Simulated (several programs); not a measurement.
What each method gives for CaI2 (CdI2 type)

CaI2 in the CdI2-type structure, relaxed with r2SCAN+rVV10 in the unnamed code, was computed with several methods. Space group P-3m1 (No. 164), trigonal; a = 4.468 Å, c = 6.973 Å in the conventional setting, 40.19 Å³ an atom. Around Ca lie 6 I at 3.13 Å; around I lie 3 Ca at 3.13 Å. Spin-unpolarised throughout; all numbers are computed.

Space group P-3m1 (No. 164). a = 4.468 Å, b = 4.468 Å, c = 6.973 Å, α = 90.00°, β = 90.00°, γ = 120.00°
```json
{"atom": "Ca", "site": "1a", "symmetry": "-3m.", "x": "0.0000", "y": "0.0000", "z": "0.0000"}
{"atom": "I", "site": "2d", "symmetry": "3m.", "x": "0.3333", "y": "0.6667", "z": "0.2541"}
```

Gaps and times are for a single point on this cell; volume and bulk modulus come from each method's own relaxation or energy curve at fixed shape, which is too stiff where a cell has free coordinates or axes. Times are rough, from shared hosts (Arm Neoverse N1; Arm Neoverse V2), and each method has its own mesh and cell size. A double dagger marks a value from a curve with shape and coordinates held. PM6 (MOPAC), PM7 (MOPAC), GFN1-xTB (tblite), GFN2-xTB (tblite) treat a cluster of cells at its zone centre, which samples few k points: where these miss a band edge, the gap comes out too large for that reason alone. Gaps from k meshes are read at a limited set of points (mesh, symmetry points, PBE's band edges), so each method's own least gap may be somewhat smaller. xTB and the PM methods were fitted mostly to molecules, and can miss a solid's gap by electronvolts. Minimal bases can be far off for gaps. Times of the plane-wave ladder aren't listed, since it ran on unlike processors and cards. Curves at held shape can't give the bulk modulus of a layered or molecular crystal, so none is listed. G0W0 is at finite bands, cutoff and mesh. d marks a direct gap, i an indirect one (no mark: not told apart), a dash a value that wasn't computed or didn't pass its checks.

| method | kind | gap (eV) | own volume (Å³/atom) | bulk modulus (GPa) | atoms computed | processor time |
| --- | --- | --- | --- | --- | --- | --- |
| PBE-D3(BJ) | semilocal | – | 39.23 | – | 3 | – |
| r2SCAN+rVV10 | semilocal | – | 40.19 | – | 3 | – |
| PBE-D4 | semilocal | – | 39.29 | – | 3 | – |
| light PBE (260 eV and a coarse mesh) | light plane-wave | 3.49 i | – | – | 3 | 1.6 s |
| GFN1-xTB (tblite) | tight binding | 2.67 | 37.27‡ | – | cluster | – |
| GFN2-xTB (tblite) | tight binding | 5.98 | 42.95‡ | – | cluster | – |
| PM7 (MOPAC) | semi-empirical | 8.88 | – | – | cluster | – |
| PBE | semilocal | 3.47 i | – | – | 3 | – |
| PM6 (MOPAC) | semi-empirical | 6.99 | – | – | cluster | – |
| PBE/SZV (CP2K) | small basis | 3.36 d | – | – | 3 | – |
| r2SCAN | semilocal | 3.94 i | – | – | 3 | – |
| LDA | semilocal | 3.30 i | – | – | 3 | – |
| PBE/DZVP (CP2K) | small basis | 3.51 i | 42.03‡ | – | 3 | – |
| PBE/single zeta (GPAW) | small basis | 3.79 i | – | – | 3 | – |
| PBE+SOC | semilocal | 3.18 i | – | – | 3 | – |
| HSE06 | hybrid | 4.55 i | – | – | 3 | – |
| PBE0 | hybrid | 5.26 i | – | – | 3 | – |
| DDH-PBE0 | hybrid | 5.35 i | – | – | 3 | – |
| G0W0@PBE (140 eV screening cutoff) | many-body | 5.82 | – | – | 3 | – |

Against HSE06 (4.55 eV) and with closed or daggered gaps left aside, the nearest gap at the points sampled is that of r2SCAN (-0.61 eV) and the farthest that of PM7 (MOPAC) (+4.33 eV). HSE06 is only a yardstick of convenience: for gaps this wide it usually falls short of measured ones, so a larger value can be the better one.

Runs without a result: GLLB-SC (GPAW) (single point).

Only the rows marked +SOC include spin-orbit coupling.
